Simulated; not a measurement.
Elements on the sites of an ideal fcc lattice, at a guessed lattice constant:

```
CELL_PARAMETERS angstrom
-5.93045 3.95363 1.97682
5.93045 3.95363 -1.97682
-1.97682 -3.95363 -5.93045
ATOMIC_POSITIONS crystal
Pd 0.10000 0.70000 0.80000
Pd 0.55000 0.85000 0.90000
Pd 0.20000 0.40000 0.60000
Pd 0.65000 0.55000 0.70000
Pd 0.40000 0.80000 0.20000
Pd 0.75000 0.25000 0.50000
Pd 0.80000 0.60000 0.40000
Pd 0.85000 0.95000 0.30000
Pd 0.90000 0.30000 0.20000
Pd 0.95000 0.65000 0.10000
Pt 0.05000 0.35000 0.90000
Pt 0.15000 0.05000 0.70000
Pt 0.25000 0.75000 0.50000
Pt 0.60000 0.20000 0.80000
Pt 0.70000 0.90000 0.60000
Pt 0.30000 0.10000 0.40000
Pt 0.35000 0.45000 0.30000
Pt 0.00000 0.00000 0.00000
Pt 0.45000 0.15000 0.10000
Pt 0.50000 0.50000 0.00000
```

Cell and atoms were relaxed without symmetry on coarser meshes and computed once more. The calculation used DFT PBEsol, scalar-relativistic, plane waves, PAW.

Plane waves to 420 eV, a k mesh through Γ of 6×6×6 on the computed 20-atom cell and Gaussian smearing (0.10 eV); no spin polarisation.

The relaxation ran on 2×2×2 (shifted) and then 4×4×4 k points with a smearing of 0.1 eV, from sites shaken by 0.02 Å.

Task: What does the relaxation give?

Result: A volume of 14.76 Å³/atom and no gap on the mesh. It lies 0.03 eV/atom below the elements' standard states (static lattices, no corrections for gases). The atoms leave their sites by 0.02 Å (root mean square) and 0.03 Å at most, and the cell stretches by up to 0.1 % at fixed volume.

```yaml
crystal:
  lattice:
    - [-5.83380, 3.89482, 1.94660]
    - [5.83738, 3.89913, -1.94453]
    - [-1.94891, -3.89940, -5.84352]
  atoms:
    - { symbol: Pd, position: [0.10272, 0.70017, 0.79990] }
    - { symbol: Pd, position: [0.55403, 0.85248, 0.90387] }
    - { symbol: Pd, position: [0.19907, 0.40165, 0.59798] }
    - { symbol: Pd, position: [0.65119, 0.55232, 0.70229] }
    - { symbol: Pd, position: [0.40049, 0.79799, 0.19846] }
    - { symbol: Pd, position: [0.74958, 0.24935, 0.50009] }
    - { symbol: Pd, position: [0.80290, 0.60128, 0.40187] }
    - { symbol: Pd, position: [0.85048, 0.94852, 0.29812] }
    - { symbol: Pd, position: [0.90127, 0.30360, 0.20167] }
    - { symbol: Pd, position: [0.94847, 0.64879, 0.09625] }
    - { symbol: Pt, position: [0.04805, 0.34813, 0.89588] }
    - { symbol: Pt, position: [0.15069, 0.04889, 0.69719] }
    - { symbol: Pt, position: [0.25285, 0.75285, 0.50037] }
    - { symbol: Pt, position: [0.59985, 0.20096, 0.80076] }
    - { symbol: Pt, position: [0.70258, 0.90062, 0.60162] }
    - { symbol: Pt, position: [0.30000, 0.09985, 0.39753] }
    - { symbol: Pt, position: [0.35211, 0.45374, 0.30301] }
    - { symbol: Pt, position: [0.00377, 0.00261, 0.00163] }
    - { symbol: Pt, position: [0.45310, 0.15248, 0.10359] }
    - { symbol: Pt, position: [0.49834, 0.49935, 0.99932] }
```

Spin-orbit coupling is left out, which matters for the bands of heavy elements. Spin polarisation was left out, and a magnetic state may lie lower.

Cost: 2 runs of about 24 core-minutes in all (earlier runs that led there not counted), on Arm Neoverse V2 (shared hosts).